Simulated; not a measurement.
**Z2 indices of HfH$_{2}$, calculated with an electronic-structure code**

Space group I4/mmm (No. 139), 3 atoms in the cell of the first input below: a = 3.279 Å, b = 3.279 Å, c = 3.279 Å, α = 115.43°, β = 115.43°, γ = 98.12°.

The volume is a measured one, shape and positions are a prototype's, taken without relaxation (pressure -0.7 GPa with this functional, without spin–orbit coupling). Functional: PBE.

Input:

```yaml
crystal:
  lattice:
    - [-1.7516873138, 1.7516873138, 2.1490212654]
    - [1.7516873138, -1.7516873138, 2.1490212654]
    - [1.7516873138, 1.7516873138, -2.1490212654]
  atoms:
    - { symbol: Hf, position: [0.0, 0.0, 0.0] }
    - { symbol: H, position: [0.75, 0.25, 0.5] }
    - { symbol: H, position: [0.25, 0.75, 0.5] }
basis:
  ecutwfc: 420
  ecutrho_ratio: 4
kpoints:
  mp_grid: { grid: [8, 8, 8] }
hamiltonian:
  xc: pbe
scf:
  occupations: { method: gaussian, width: 0.05 }
output:
  forces: true
  stress: true
  eigenvalues: true
  populations: true
  topological_invariants: true
magnetization:
  noncollinear: true
  spin_orbit: true
```

```bash
dft run input.yaml --threads 4 --pin off --max-ram 9216MiB --backend cpu --events-out ev --progress --plain --runs-dir out
```

Time: 83 s on 4 threads of Intel(R) Xeon(R) Processor @ 2.70GHz (shared host), peak memory 0.94 GiB.

Without spin–orbit coupling the gap on a 14×14×14 mesh is 0.00 eV (the bands touch or overlap there). With it, in a separate run (self-consistent on 10×10×10, bands on 16×16×16), the bands overlap in energy by 0.81 eV (an overlap on a mesh is a lower bound, as the extrema may lie between its points). The indices are those of the lowest 28 bands, and their direct separation from the next band is open.

Odd-parity bands among them at the eight time-reversal-invariant momenta (inversion centre at 0.000 0.000 0.000):

| k | odd bands |
| --- | --- |
| 0.0 0.0 0.0 | 22 |
| 0.0 0.0 0.5 | 22 |
| 0.0 0.5 0.0 | 22 |
| 0.0 0.5 0.5 | 22 |
| 0.5 0.0 0.0 | 22 |
| 0.5 0.0 0.5 | 22 |
| 0.5 0.5 0.0 | 22 |
| 0.5 0.5 0.5 | 22 |

**Question.** What are the Z2 indices by the rule of Fu and Kane?

**Answer.** Each Kramers pair counts once, so δ = (−1)^(odd bands / 2): −, −, −, −, −, −, −, −. The product of all eight gives ν0, the products over the planes k_i = 1/2 the weak indices: (0;000). The Wilson-loop planes give (0;000).

**Question.** The cell is scaled in volume by 0.96 and 1.05 with the atoms carried along. Do the indices change?

**Answer.** No.

| volume ratio | pressure with spin–orbit coupling (GPa) | smallest direct separation sampled (eV) | at k | separation | Z2 |
| --- | --- | --- | --- | --- | --- |
| 0.96 | 5.2 | 0.160 | 0.00 0.00 0.00 | open | (0;000) |
| 1.00 | -1.1 | 0.157 | 0.00 0.99 0.00 | open | (0;000) |
| 1.05 | -7.4 | 0.156 | 0.00 0.00 0.00 | open | (0;000) |

Caveats: Z2 indices don't see topology that rests on crystal symmetry, and an even number of inversions cancels; bands overlap in energy, so the bands counted are not the filled states; the k-mesh was not tested.

The trivial indices follow from a parity pattern that is the same at all eight momenta, with no band inversion between them. The count of 22 odd bands fits filled Hf p semicore and f shells plus one odd hydrogen combination. Hf sits on the inversion centre, so its orbitals keep their atomic parity at each of these momenta, while the two hydrogens are exchanged by inversion and supply one even and one odd combination. The remaining four of the 28 counted bands are then probably the Hf s semicore pair and one Hf d pair, all even.

The overlap of 0.81 eV agrees with the known metallic character of the dihydride, whose partly filled d bands cross the Fermi level. The small direct separation near the zone centre probably lies between d levels, split by the tetragonal field, spin-orbit coupling or both. If so, exchanging them there would leave the parity count unchanged, which would make the trivial result sturdier than the small separation suggests. Uniform scaling does not test this, because it leaves the axial ratio fixed.
